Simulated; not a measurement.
Method: DFT PBE, scalar-relativistic, plane waves, PAW. All cells share a 420 eV cutoff and Γ-centred k meshes spaced at most about 0.3 Å⁻¹ (about 0.25 or finer for metals, 2π included). No spin polarisation.

All energies are static (0 K, no zero-point motion).

**Question.** Which of these relaxed structures of Ga₃W is the lowest in energy?
A.

Space group Pm-3m (No. 221). a = 3.982 Å, b = 3.982 Å, c = 3.982 Å, α = 90.00°, β = 90.00°, γ = 90.00°
```
atom  site  symmetry       x       y       z
  Ga    3c    4/mm.m  0.0000  0.5000  0.5000
   W    1a      m-3m  0.0000  0.0000  0.0000
```

B.

Space group P4/mmm (No. 123). a = 2.657 Å, b = 2.657 Å, c = 10.766 Å, α = 90.00°, β = 90.00°, γ = 90.00°
| atom | site | symmetry | x | y | z |
| --- | --- | --- | --- | --- | --- |
| Ga | 2g | 4mm | 0.0000 | 0.0000 | 0.2467 |
| Ga | 1b | 4/mmm | 0.0000 | 0.0000 | 0.5000 |
| W | 1a | 4/mmm | 0.0000 | 0.0000 | 0.0000 |

C.

Space group Im-3m (No. 229). a = 5.355 Å, b = 5.355 Å, c = 5.355 Å, α = 90.00°, β = 90.00°, γ = 90.00°
| atom | site | symmetry | x | y | z |
| --- | --- | --- | --- | --- | --- |
| Ga | 6b | 4/mm.m | 0.5000 | 0.0000 | 0.0000 |
| W | 2a | m-3m | 0.0000 | 0.0000 | 0.0000 |

D.

Space group Fm-3m (No. 225). a = 6.408 Å, b = 6.408 Å, c = 6.408 Å, α = 90.00°, β = 90.00°, γ = 90.00°
```json
{"atom": "Ga", "site": "8c", "symmetry": "-43m", "x": "0.2500", "y": "0.7500", "z": "0.7500"}
{"atom": "Ga", "site": "4b", "symmetry": "m-3m", "x": "0.5000", "y": "0.0000", "z": "0.0000"}
{"atom": "W", "site": "4a", "symmetry": "m-3m", "x": "0.0000", "y": "0.0000", "z": "0.0000"}
```

E.

Space group P2_1/m (No. 11). a = 2.948 Å, b = 9.001 Å, c = 5.171 Å, α = 90.00°, β = 101.79°, γ = 90.00°
```csv
atom,site,symmetry,x,y,z
Ga,2b,-1,0.5000,0.5000,0.0000
Ga,2e,m,0.4462,0.7500,0.2911
Ga,2c,-1,0.0000,0.5000,0.5000
W,2e,m,0.1911,0.7500,0.7563
```

**Answer.** E. The next of these, A, lies 207 meV/atom higher. Forms: E P2_1/m; A Cu3Au (L1_2) type, Pm-3m; B P4/mmm; D BiF3 (D0_3) type, Fm-3m; C Im-3m. Counting all near atoms (those within 1.25 times the shortest distance at each site; a plus sign parts nearer from farther groups; a slash parts the counts of unlike sites): E has Ga 10/11/12, W 9; A has Ga 12, W 12; B has Ga 6, W 6; D has Ga 8+6, W 8+6; C has Ga 6, W 6. Origin: A, B, C and D, invented; E, invented, then shaken at random and relaxed again. Shaken at random and relaxed again, A falls into E, 207 meV/atom lower, so it is a saddle point or a shallow minimum. Even the lowest of the cells shown lies +0.17 eV/atom against the elements.

These runs have no spin–orbit coupling, which can matter for W. Cells without such a test can be saddle points. Some candidate types were left out of the draw beforehand, so a known form may be missing.
